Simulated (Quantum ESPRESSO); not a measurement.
TePd: single point with LDA+U

TePd:

```
Pd Te
1.0
     0.00000    3.31060    3.31060
     3.31060    0.00000    3.31060
     3.31060    3.31060    0.00000
Pd Te
1 1
Direct
  0.00000 0.00000 0.00000
  0.25000 0.25000 0.25000
```

Measurements of this composition are mostly on another form, of space group No. 194.

```yaml
Program: Quantum ESPRESSO 7.5
Task: single point
Functional: LDA
Potentials_or_basis: GBRV 1.5 LDA
Cutoff: 612 eV
Density_cutoff: 4898 eV
k_mesh: 5 × 5 × 5
Occupations: gaussian, width 0.05 eV
Spin: collinear spin, ferromagnetic start
Starting_moments: "[2.0, 0.0] μB"
Hubbard_terms: Pd d U = 4 eV
Hubbard_projectors: ortho-atomic
Double: 1
Start_of_the_occupations: atomic
Moments_locked: none
Magnetic_state_asked_for: fm
Form_of_the_LDA_correlation: PZ81
Formal_shell_electrons: 1 d8
SCF_threshold: 8e-08 Ry
Most_SCF_iterations: 100
Mixing_ndim: 20
Mixing_beta: 0.7
```

```
Pressure                                              : -11.9 GPa
Band gap on the k mesh                                : none (metal or under the smearing width)
Net moment                                            : 0.06 μB per cell
Absolute moment                                       : 0.06 μB per cell
Site moments                                          : Pd +0.03; Te +0.02 μB
Valence electrons inside the program's atomic spheres : Pd 14.63; Te 3.37
```

Levels at points of the mesh, in eV from the Fermi level:
Spin up:
| k point | band 9 | band 10 | band 11 | band 12 | band 13 | band 14 |
| --- | --- | --- | --- | --- | --- | --- |
| (0.00, 0.00, 0.00) | -2.67 | 1.33 | 1.33 | 1.33 | 2.18 | 6.24 |
Spin down:
```tsv
k point	band 6	band 7	band 8	band 9	band 10	band 11	band 12	band 13	band 14	band 15
(0.00, 0.00, 0.00)	-3.47	-3.47	-2.65	-2.65	1.36	1.36	1.36	2.20	6.25	6.25
```

Eigenvalues of the final occupation matrices:
| site | spin | trace | eigenvalues |
| --- | --- | --- | --- |
| Pd 1 4d | 1 | 4.70 | 0.91 0.91 0.91 0.98 0.98 |
| Pd 1 4d | 2 | 4.68 | 0.91 0.91 0.91 0.98 0.98 |

Run time: 18 s on 2 MPI ranks on Arm Neoverse V1, with other jobs on the host, peak memory 0.38 GiB a rank.

Caveat: the k mesh is coarse; the U is typed as a test and isn't derived for this compound. The state reached can hang on the start; a lower one may exist.
